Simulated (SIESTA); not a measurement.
Crystal: ScB.

```
Sc B
1.0
     2.70630    0.00000    0.00000
     0.00000    2.70630    0.00000
     0.00000    0.00000    3.53916
Sc B
1 1
Direct
  0.50000 0.50000 0.50000
  0.00000 0.00000 0.00000
```

The cell was built by a generator and needn't be a form met in nature.

- Program: SIESTA 5.4.2
- Task: relaxation of cell and atoms
- Functional: revPBE
- Potentials or basis: PseudoDojo 0.4 standard (PBE files)
- Basis: DZP (energy shift 0.01 Ry)
- Grid cutoff: 1200 Ry
- Energy shift: 0.01 Ry
- k mesh: 8 × 8 × 6
- Occupations: fermi-dirac, width 0.05 eV
- Spin: no spin polarisation

At the start: pressure 1.3 GPa; volume 12.96 Å³/atom.

Q: Where does the relaxation end?

A: Over 23 steps the energy falls by 121.8 meV/atom and the volume is 13.29 Å³/atom (+2.6 %); space group Pm-3m (No. 221, to 0.05 Å).

The path:
```csv
step,energy change (eV),largest force (eV/Å),pressure (GPa),volume (Å³)
1,0.0000,0.0000,1.31,25.92
2,-0.0069,0.0000,1.28,25.93
3,-0.2244,0.0000,0.36,26.47
4,-0.2326,0.0000,0.54,26.50
5,-0.2296,0.0000,0.48,26.49
6,-0.2059,0.0000,0.36,26.40
7,-0.2244,0.0000,0.46,26.45
8,-0.2137,0.0000,0.41,26.40
9,-0.2096,0.0000,0.44,26.39
10,-0.1900,0.0000,0.47,26.34
11,-0.2066,0.0000,0.40,26.39
12,-0.2281,0.0000,0.38,26.50
13,-0.2273,0.0000,0.24,26.52
14,-0.2373,0.0000,0.11,26.61
15,-0.2419,0.0000,-0.63,26.69
16,-0.2315,0.0000,0.63,26.47
17,-0.2362,0.0000,-0.77,26.68
18,-0.2247,0.0000,0.61,26.42
19,-0.2395,0.0000,-0.47,26.63
20,-0.2436,0.0000,-0.03,26.59
21,-0.2435,0.0000,0.02,26.59
22,-0.2436,0.0000,-0.01,26.59
23,-0.2436,0.0000,0.00,26.59
```

Final structure:
```
CELL_PARAMETERS angstrom
2.97656 0.00000 0.00000
0.00000 2.97656 0.00000
0.00000 0.00000 3.00088
ATOMIC_POSITIONS crystal
Sc 0.50000 0.50000 0.50000
B 0.00000 0.00000 0.00000
```

Caveat: semicore shells carry a single zeta, which can move pressures by several GPa and volumes by a few percent; the potentials were made for another functional, which shifts forces and pressure; the basis of atomic orbitals isn't converged, which shifts pressures, moduli and gaps.

The revPBE cell relaxation behind this (2 atoms in its input) took 18 min of wall time on one thread of Intel Xeon Platinum 8581C (Emerald Rapids). The command was `siesta ScB.fdf > ScB.out 2>&1`. The host was shared with other jobs.
